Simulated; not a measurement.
## 17O NMR of the central transition in K2CO3 with one atom moved

Cell: an entry of the Crystallography Open Database (COD), relaxed with PBE at fixed cell and then changed (atom 5 (C) moved by 0.15 Å).

```cif
data_structure
_symmetry_space_group_name_H-M 'P 1'
_symmetry_Int_Tables_number 1
_cell_length_a 5.7143
_cell_length_b 5.7143
_cell_length_c 7.0180
_cell_angle_alpha 93.371
_cell_angle_beta 93.371
_cell_angle_gamma 120.454
_cell_volume 196.15
loop_
_atom_site_label
_atom_site_type_symbol
_atom_site_fract_x
_atom_site_fract_y
_atom_site_fract_z
_atom_site_occupancy
K1 K 0.66537 0.33463 0.25000 1
K2 K 0.33463 0.66537 0.75000 1
K3 K 0.00000 0.00000 0.50000 1
K4 K 0.00000 0.00000 0.00000 1
C5 C 0.69114 0.36016 0.74720 1
C6 C 0.33290 0.66710 0.25000 1
O7 O 0.79809 0.20191 0.75000 1
O8 O 0.20191 0.79809 0.25000 1
O9 O 0.78477 0.58125 0.70270 1
O10 O 0.41875 0.21523 0.79730 1
O11 O 0.21523 0.41875 0.29730 1
O12 O 0.58125 0.78477 0.20270 1
```

Atom numbers follow the list; atoms alike are taken as one site, whose name carries the number of the first.

Computed with an electronic-structure code: DFT, PBE, plane waves and PAW, scalar-relativistic, 420 eV cutoff, Γ-centred 5×5×3 k-points, Fermi–Dirac smearing 0.02 eV.

17O has I = 5/2 and Q = -25.58 mb (Pyykkö 2018); at 35.2 T its Larmor frequency is ν₀ = 203.3 MHz. Only the quadrupole interaction is simulated: positions count from each site's isotropic chemical shift, and J coupling is left out, as are shift anisotropy and dipolar coupling, which fast spinning averages.

Problem. Simulate the second-order pattern (fast magic-angle spinning, Gaussian broadening 0.1 kHz) of site O10 (1 C at 1.42 Å; also 5 K at 2.62–3.28 Å).

Solution. The calculation gives C_Q = -8.57 MHz and η = 0.72, so ν_Q = 1.29 MHz and the centre of gravity lies at -12.5 ppm (-2.54 kHz).

```
offset (kHz)  height
      -6.167       0
      -5.888       4
      -5.608       8
      -5.329       9
      -5.049      19
      -4.770      22
      -4.490      23
      -4.211      25
      -3.931      28
      -3.652      32
      -3.373      41
      -3.093     100
      -2.814      76
      -2.534      75
      -2.255      86
      -1.975      61
      -1.696      50
      -1.416      44
      -1.137      40
      -0.857      36
      -0.578      33
      -0.298      31
      -0.019      11
       0.261       0
```

At O10 V_zz points along its bond to C (within 3°).

The atoms aren't relaxed after the move (largest force 11.2 eV/Å).

Hardware: 1 thread of Arm Neoverse V1 (aarch64; 8 cores open to the job, memory cap 3.0 GiB, no GPU), a shared host with a load of 0.4 a core. Wall time 54 s, CPU time 54 s, peak memory 0.54 GiB.
